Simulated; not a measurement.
`CC(=O)[O][GeH3]` → `CC(=O)O` + `[GeH2]` at 500 K and 1 bar (germylene loss).

Program: an electronic-structure code. Geometries: PBE0-D4/def2-TZVP. ΔE: electronic, gas phase. CCSD(T)/CBS adds triple-zeta CCSD(T) − MP2 to the extrapolated MP2 energy (def2 sets, frozen cores). For Ge outer-core shells are correlated without core-valence functions, which leaves a few kJ/mol of doubt a bond. Scalar relativity is left out up to krypton. One conformer a species, not always the lowest.

| species | CCSD(T)/CBS energy (Eh) | H − E (kJ/mol) | S (J/(mol·K)) |
| --- | --- | --- | --- |
| `CC(=O)[O][GeH3]` | -2306.19992 | 244.4 | 415.4 |
| `CC(=O)O` | -228.87529 | 193.9 | 329.7 |
| `[GeH2]` | -2077.24753 | 46.3 | 239.7 |

H − E and S are ideal-gas, rigid-rotor, harmonic terms from PBE0-D4/def2-TZVP, for one conformer and one mirror image of each species. 1 Eh = 2625.50 kJ/mol, R = 8.31446 J/(mol·K).

Problem. By hand: ΔE, ΔH, ΔS and ΔG.

Solution. ΔE = (-228.87529) + (-2077.24753) − (-2306.19992) = 0.07710 Eh = 202.4 kJ/mol. Δ(H − E) = 193.9 + 46.3 − 244.4 = -4.2, so ΔH = 198.2 kJ/mol. ΔS = 329.7 + 239.7 − 415.4 = 154.0 J/(mol·K). ΔG = 198.2 − 500 × (154.0)/1000 = 121.2 kJ/mol.

Problem. By hand: the equilibrium constant, and the temperature at which ΔG would vanish if ΔH and ΔS stayed fixed.

Solution. log₁₀ K = −ΔG/(RT ln 10) = -12.7. ΔG = 0 at ΔH/ΔS = 1287 K.

The number of gas molecules changes by +1, which sets the sign of ΔS. A doubt of 5 kJ/mol in ΔE shifts log₁₀ K by 0.5 here. Other conformers and mirror images would add mixing entropy, several J/(mol·K) or more a flexible species. These are equilibria of isolated gas molecules and say nothing of rates. Largest T1 diagnostic: 0.015 (customary marks: 0.02 for closed shells, 0.045 for open ones).

Wall-clock times of runs on species here (3 to 11 atoms): PBE0-D4/def2-TZVP relaxation (3 runs), 2.7 to 36 s each; PBE0-D4/def2-TZVP vibrational analysis (3 runs), 3 s to 3.2 min each. They ran on 2 to 4 threads of Arm Neoverse V1 (where recorded). Some hosts were shared, and the program was a development build.
